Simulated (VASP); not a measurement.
# VN in VASP: work function with PBE

Aim: the work function of VN with PBE.

All numbers are computed with VASP 6.6.1; they aren't measurements. Logs are shortened: lines on timing, memory, paths and dates and some standing lists are left out, and cuts for length are marked.

## 1. The slab as given

The cell holds a slab with vacuum, 12 atoms: a = 2.912 Å, b = 2.912 Å, c = 30.152 Å, α = 90.00°, β = 90.00°, γ = 90.00°.

The cell was built by a generator and needn't be a form met in nature.

## 2. Work function, PBE

INCAR reads:

```
PREC = Accurate
ENCUT = 520
EDIFF = 1E-6
ISMEAR = 1
SIGMA = 0.1
LREAL = False
LASPH = True
NELM = 120
ALGO = Fast
ISIF = 2
LWAVE = False
LCHARG = True
LDIPOL = True
IDIPOL = 3
DIPOL = 0.5 0.5 0.500
GGA = PE
LVHAR = True
LVACPOTAV = True
KPAR = 4
```

KPOINTS reads:

```
Automatic mesh
0
Gamma
  11 11 1
```

POSCAR reads:

```
VN                                      
1.0
    2.9124880100      0.0000000000      0.0000000000
    0.0000000000      2.9124880100      0.0000000000
    0.0000000000      0.0000000000     30.1521983600
  V               N             
     6     6
Selective dynamics
Direct
     0.0000000000000000    0.0000000000000000    0.3292462799999996   F   F   F
     0.5000000000000000    0.5000000000000000    0.3953146043017312   T   T   T
     0.0000000000000000    0.0000000000000000    0.4672165621947599   T   T   T
     0.5000000000000000    0.5000000000000000    0.5303784814603352   T   T   T
     1.0000000000000000    0.0000000000000000    0.6051813954155125   T   T   T
     0.5000000000000000    0.5000000000000000    0.6663349545023395   T   T   T
     0.5000000000000000    0.5000000000000000    0.3292462799999996   F   F   F
     0.0000000000000000    0.0000000000000000    0.3946878747811521   T   T   T
     0.5000000000000000    0.5000000000000000    0.4641887923719981   T   T   T
     0.0000000000000000    0.0000000000000000    0.5347487419921809   T   T   T
     0.5000000000000000    0.5000000000000000    0.6021644240424928   T   T   T
     1.0000000000000000    0.0000000000000000    0.6754204078964098   T   T   T
```

Potentials or basis: VASP PAW PBE potentials, release 64 (V_sv, N).

Run with:

```sh
$ cat potpaw_PBE.64/V_sv/POTCAR potpaw_PBE.64/N/POTCAR > POTCAR
$ mpirun -np 4 vasp_std > vasp.out
```

OUTCAR:

```text
PREC = Accurate
   ENCUT = 520
   EDIFF = 1E-6
   ISMEAR = 1
   LREAL = False
   LASPH = True
   NELM = 120
   ISIF = 2
   GGA = PE

 ion  position               nearest neighbor table
   1  0.000  0.000  0.329-   8 1.97   7 2.06   7 2.06   7 2.06   7 2.06   2 2.87   2 2.87   2 2.87
                             2 2.87
   2  0.500  0.500  0.395-   7 1.99   8 2.06   8 2.06   8 2.06   8 2.06   9 2.08   1 2.87   1 2.87
                             1 2.87   1 2.87
   3  0.000  0.000  0.467-  10 2.04   9 2.06   9 2.06   9 2.06   9 2.06   8 2.19   4 2.81   4 2.81
                             4 2.81   4 2.81
   4  0.500  0.500  0.530-   9 2.00  10 2.06  10 2.06  10 2.06  10 2.06  11 2.16   3 2.81   3 2.81
                             3 2.81   3 2.81
   5  0.000  0.000  0.605-  11 2.06  11 2.06  11 2.06  11 2.06  12 2.12  10 2.12   6 2.76   6 2.76
                             6 2.76   6 2.76
   6  0.500  0.500  0.666-  11 1.93  12 2.08  12 2.08  12 2.08  12 2.08   5 2.76   5 2.76   5 2.76
                             5 2.76
   7  0.500  0.500  0.329-   2 1.99   1 2.06   1 2.06   1 2.06   1 2.06
   8  0.000  0.000  0.395-   1 1.97   2 2.06   2 2.06   2 2.06   2 2.06   3 2.19
   9  0.500  0.500  0.464-   4 2.00   3 2.06   3 2.06   3 2.06   3 2.06   2 2.08
  10  0.000  0.000  0.535-   3 2.04   4 2.06   4 2.06   4 2.06   4 2.06   5 2.12
  11  0.500  0.500  0.602-   6 1.93   5 2.06   5 2.06   5 2.06   5 2.06   4 2.16
  12  0.000  0.000  0.675-   6 2.08   6 2.08   6 2.08   6 2.08   5 2.12

  LATTYP: Found a simple tetragonal cell.
 ALAT       =     2.9124880100
 C/A-ratio  =    10.3527287517

  Lattice vectors:

 A1 = (   2.9124880100,   0.0000000000,   0.0000000000)
 A2 = (   0.0000000000,   2.9124880100,   0.0000000000)
 A3 = (   0.0000000000,   0.0000000000,  30.1521983600)

Analysis of symmetry for initial positions (statically):
=====================================================================
 Subroutine PRICEL returns:
 Original cell was already a primitive cell.

 Routine SETGRP: Setting up the symmetry group for a
 simple tetragonal supercell.

 Subroutine GETGRP returns: Found  8 space group operations
 (whereof  8 operations were pure point group operations)
 out of a pool of 16 trial point group operations.

The static configuration has the point symmetry C_4v.

Analysis of symmetry for dynamics (positions and initial velocities):
=====================================================================
 Subroutine PRICEL returns:
 Original cell was already a primitive cell.

 Routine SETGRP: Setting up the symmetry group for a
 simple tetragonal supercell.

 Subroutine GETGRP returns: Found  8 space group operations
 (whereof  8 operations were pure point group operations)
 out of a pool of 16 trial point group operations.

The dynamic configuration has the point symmetry C_4v.

Analysis of constrained symmetry for selective dynamics:
=====================================================================
 Subroutine PRICEL returns:
 Original cell was already a primitive cell.

 Routine SETGRP: Setting up the symmetry group for a
 simple tetragonal supercell.

 Subroutine GETGRP returns: Found  8 space group operations
 (whereof  8 operations were pure point group operations)
 out of a pool of 16 trial point group operations.

The constrained configuration has the point symmetry C_4v.

 Subroutine INISYM returns: Found  8 space group operations
 (whereof  8 operations are pure point group operations),
 and found     1 'primitive' translations

----------------------------------------------------------------------------------------

                                     Primitive cell

  volume of cell :     255.7686

  direct lattice vectors                    reciprocal lattice vectors
     2.912488010  0.000000000  0.000000000     0.343349053  0.000000000  0.000000000
     0.000000000  2.912488010  0.000000000     0.000000000  0.343349053  0.000000000
     0.000000000  0.000000000 30.152198360     0.000000000  0.000000000  0.033165078

  length of vectors
     2.912488010  2.912488010 30.152198360     0.343349053  0.343349053  0.033165078

  position of ions in fractional coordinates (direct lattice)
     0.000000000  0.000000000  0.329246280
     0.500000000  0.500000000  0.395314604
     0.000000000  0.000000000  0.467216562
     0.500000000  0.500000000  0.530378481
     0.000000000  0.000000000  0.605181395
     0.500000000  0.500000000  0.666334955
     0.500000000  0.500000000  0.329246280
     0.000000000  0.000000000  0.394687875
     0.500000000  0.500000000  0.464188792
     0.000000000  0.000000000  0.534748742
     0.500000000  0.500000000  0.602164424
     0.000000000  0.000000000  0.675420408

  ion indices of the primitive-cell ions
   primitive index   ion index
                 1           1
                 2           2
                 3           3
                 4           4
                 5           5
                 6           6
                 7           7
                 8           8
                 9           9
                10          10
                11          11
                12          12

----------------------------------------------------------------------------------------

 KPOINTS: Automatic mesh

Automatic generation of k-mesh.
 Grid dimensions read from file:
 generate k-points for:   11   11    1

 Generating k-lattice:

  Cartesian coordinates                     Fractional coordinates (reciprocal lattice)
     0.031213550  0.000000000  0.000000000     0.090909091  0.000000000  0.000000000
     0.000000000  0.031213550  0.000000000     0.000000000  0.090909091  0.000000000
     0.000000000  0.000000000  0.033165078     0.000000000  0.000000000  1.000000000

  Length of vectors
     0.031213550  0.031213550  0.033165078

  Shift w.r.t. Gamma in fractional coordinates (k-lattice)
     0.000000000  0.000000000  0.000000000

 Subroutine IBZKPT returns following result:
 ===========================================

 Found     21 irreducible k-points:

 Following reciprocal coordinates:
            Coordinates               Weight
  0.000000  0.000000  0.000000      1.000000
  0.090909  0.000000  0.000000      4.000000
  0.181818  0.000000  0.000000      4.000000
  0.272727  0.000000  0.000000      4.000000
  0.363636  0.000000  0.000000      4.000000
  0.454545  0.000000  0.000000      4.000000
[... 13 lines left out ...]
  0.454545  0.363636  0.000000      8.000000
  0.454545  0.454545  0.000000      4.000000
   k-points           NKPTS =     21   k-points in BZ     NKDIM =     21   number of bands    NBANDS=     64
   number of dos      NEDOS =    301   number of ions     NIONS =     12
   total plane-waves  NPLWV = 129024
   dimension x,y,z NGX =    24 NGY =   24 NGZ =  224
   dimension x,y,z NGXF=    48 NGYF=   48 NGZF=  448
   ions per type =               6   6
   NGX,Y,Z   is equivalent  to a cutoff of  13.70, 13.70, 12.35 a.u.
   NGXF,Y,Z  is equivalent  to a cutoff of  27.40, 27.40, 24.70 a.u.
 SYSTEM =  unknown system
   PREC   = accura    normal or accurate (medium, high low for compatibility)
   ISTART =      0    job   : 0-new  1-cont  2-samecut
   ICHARG =      2    charge: 1-file 2-atom 10-const
   ISPIN  =      1    spin polarized calculation?
   LNONCOLLINEAR =      F non collinear calculations
   LSORBIT =      F    spin-orbit coupling
   LASPH  =      T    aspherical Exc in radial PAW
   ENCUT  =  520.0 eV  38.22 Ry    6.18 a.u.   5.42  5.42 56.06*2*pi/ulx,y,z
   NELM   =    120;   NELMIN=  2; NELMDL= -5     # of ELM steps
   EDIFF  = 0.1E-05   stopping-criterion for ELM
   LREAL  =      F    real-space projection
   EDIFFG = 0.1E-04   stopping-criterion for IOM
   NSW    =      0    number of steps for IOM
   IBRION =     -1    ionic relax: 0-MD 1-quasi-New 2-CG
   NFREE  =      0    steps in history (QN), initial steepest desc. (CG)
   ISIF   =      2    stress and relaxation
   ISYM   =      2    0-nonsym 1-usesym 2-fastsym
   POTIM  = 0.5000    time-step for ionic-motion
   TEBEG  =    0.0;   TEEND  =   0.0 temperature during run
   PSTRESS=    0.0 pullay stress
   NELECT =     108.0000    total number of electrons
   NUPDOWN=      -1.0000    fix difference up-down
   EMIN   =  10.00;   EMAX   =-10.00  energy-range for DOS
   EFERMI =   0.00;   METHOD = LEGACY
   ISMEAR =     1;   SIGMA  =   0.10  broadening in eV -4-tet -1-fermi 0-gaus
   EFERMI_NEDOS =   21; number of points for ismear=-14 and -15
   IALGO  =     68    algorithm
   IMIX   =      4    mixing-type and parameters
     AMIX     =   0.40;   BMIX     =  1.00
     AMIX_MAG =   1.60;   BMIX_MAG =  1.00
  volume/ion in A,a.u.               =      21.31       143.83
  Fermi-wavevector in a.u.,A,eV,Ry     =   1.228194  2.320950 20.523853  1.508461
  Thomas-Fermi vector in A             =   2.363129
   LORBIT       =      0    0 simple, 1 ext, 2 COOP (PROOUT), +10 PAW based schemes
   GGA     = PE    functional components
   LHFCALC =     F    Hartree Fock is set to
   AEXX    =    0.0000 exact exchange contribution
   IVDW    =     0    specifies the selected vdW correction
   LEPSILON=     F    determine dielectric tensor
   LRPA    =     F    only Hartree local field effects (RPA)
 non-spin polarized calculation
 RMM-DIIS sequential band-by-band and
 Methfessel and Paxton  Order N= 1 SIGMA  =   0.10
  energy-cutoff  :      520.00
  volume of cell :      255.77
 maximum number of plane-waves:      6945
 NGX is ok and might be reduce to    24
   NGX = 11   NGY = 11   NGZ =113

 dipolmoment           0.000000      0.000000     -0.018495 electrons x Angstroem

 number of electron     108.0000023 magnetization

 dipolmoment           0.000000      0.000000      0.024780 electrons x Angstroem

 Free energy of the ion-electron system (eV)
  ---------------------------------------------------
  ext. energy  EPLUGINS =         0.00000000
  ---------------------------------------------------
  free energy    TOTEN  =      -114.86045268 eV

  energy without entropy =     -114.85711703  energy(sigma->0) =     -114.85934080

 E-fermi :   2.7421     XC(G=0):  -6.2182

 val. band max:        2.7412861678   @ k =   0.2727   0.0909   0.0000
 cond. band min:       2.7445716473   @ k =   0.4545   0.0909   0.0000
 fundamental gap:      0.0032854795
 Fermi energy:         2.7420814687

 k-point     1 :       0.0000    0.0000    0.0000
  band No.  band energies     occupation
      1     -62.6119      2.00000
      2     -62.5740      2.00000
      3     -62.5341      2.00000
      4     -62.5189      2.00000
      5     -62.5070      2.00000
      6     -62.4304      2.00000
[... 56 lines left out ...]
     63       3.1095     -0.00000
     64       3.1128     -0.00000

 k-point     2 :       0.0909    0.0000    0.0000
  band No.  band energies     occupation
      1     -62.6082      2.00000
      2     -62.5709      2.00000
      3     -62.5329      2.00000
      4     -62.5156      2.00000
      5     -62.5066      2.00000
      6     -62.4303      2.00000
[... 1262 lines left out ...]
     63       4.1200     -0.00000
     64       4.7402     -0.00000

 k-point    21 :       0.4545    0.4545    0.0000
  band No.  band energies     occupation
      1     -62.5321      2.00000
      2     -62.5101      2.00000
      3     -62.4964      2.00000
      4     -62.4942      2.00000
      5     -62.4331      2.00000
      6     -62.4241      2.00000
[... 56 lines left out ...]
     63       4.1127     -0.00000
     64       4.3759     -0.00000

------------------------ aborting loop because EDIFF is reached ----------------------------------------

  FORCE on cell =-STRESS in cart. coord.  units (eV):
  Direction    XX          YY          ZZ          XY          YZ          ZX
  --------------------------------------------------------------------------------------
  -------------------------------------------------------------------------------------
  Total       -7.2620929     -7.2620929     -0.0428211      0.0000000      0.0000000      0.0000000
  in kB      -45.4909605    -45.4909605     -0.2682383      0.0000000      0.0000000      0.0000000
  external PRESSURE =     -30.4167197 kB  Pullay stress =       0.0000000 kB

 VOLUME and BASIS-vectors are now :
 -----------------------------------------------------------------------------
  energy-cutoff  :      520.00
  volume of cell :      255.77
      direct lattice vectors                 reciprocal lattice vectors
     2.912488010  0.000000000  0.000000000     0.343349053  0.000000000  0.000000000
     0.000000000  2.912488010  0.000000000     0.000000000  0.343349053  0.000000000
     0.000000000  0.000000000 30.152198360     0.000000000  0.000000000  0.033165078

 POSITION                                       TOTAL-FORCE (eV/Angst)
 -----------------------------------------------------------------------------------
      0.00000      0.00000      9.92750        -0.000000      0.000000      1.830085
      1.45624      1.45624     11.91960         0.000000      0.000000      0.002868
      0.00000      0.00000     14.08761         0.000000      0.000000     -0.007570
      1.45624      1.45624     15.99208         0.000000     -0.000000     -0.007123
      0.00000      0.00000     18.24755         0.000000      0.000000      0.018798
      1.45624      1.45624     20.09146         0.000000      0.000000      0.002023
      1.45624      1.45624      9.92750         0.000000      0.000000     -1.824763
      0.00000      0.00000     11.90071         0.000000      0.000000     -0.009983
      1.45624      1.45624     13.99631         0.000000     -0.000000      0.006229
      0.00000      0.00000     16.12385         0.000000      0.000000     -0.009104
      1.45624      1.45624     18.15658         0.000000     -0.000000     -0.014523
      0.00000      0.00000     20.36541         0.000000      0.000000      0.013063
 -----------------------------------------------------------------------------------
    total drift:                                0.000000     -0.000000      0.001378

  FREE ENERGIE OF THE ION-ELECTRON SYSTEM (eV)
  ---------------------------------------------------
  free  energy   TOTEN  =      -114.8604526800 eV

  energy  without entropy=     -114.8571170344  energy(sigma->0) =     -114.85934080

 vacuum level on the upper side and lower side of the slab         6.627         6.098
```

Wall time 3.7 min (4 MPI ranks of AMD EPYC 9R45 (Zen 5), shared host); peak memory 0.5 GiB.

Results:

| Property | Result |
| --- | --- |
| Free energy | -114.8605 eV |
| Largest force | 1.830 eV/Å |
| Band gap on the k mesh | none (metal or under the smearing width) |
| Work function of the upper face | 3.88 eV |
| Work function of the lower face | 3.36 eV |

Forces in eV/Å, atoms in the order of the input:
```
V    0.000  0.000  1.830
V    0.000  0.000  0.003
V    0.000  0.000 -0.008
V    0.000  0.000 -0.007
V    0.000  0.000  0.019
V    0.000  0.000  0.002
N    0.000  0.000 -1.825
N    0.000  0.000 -0.010
N    0.000  0.000  0.006
N    0.000  0.000 -0.009
N    0.000  0.000 -0.015
N    0.000  0.000  0.013
```

Caveat: the run has no spin polarisation. With open d or f shells a metallic result of PBE can be an artefact of self-interaction; +U or a hybrid may open a gap.
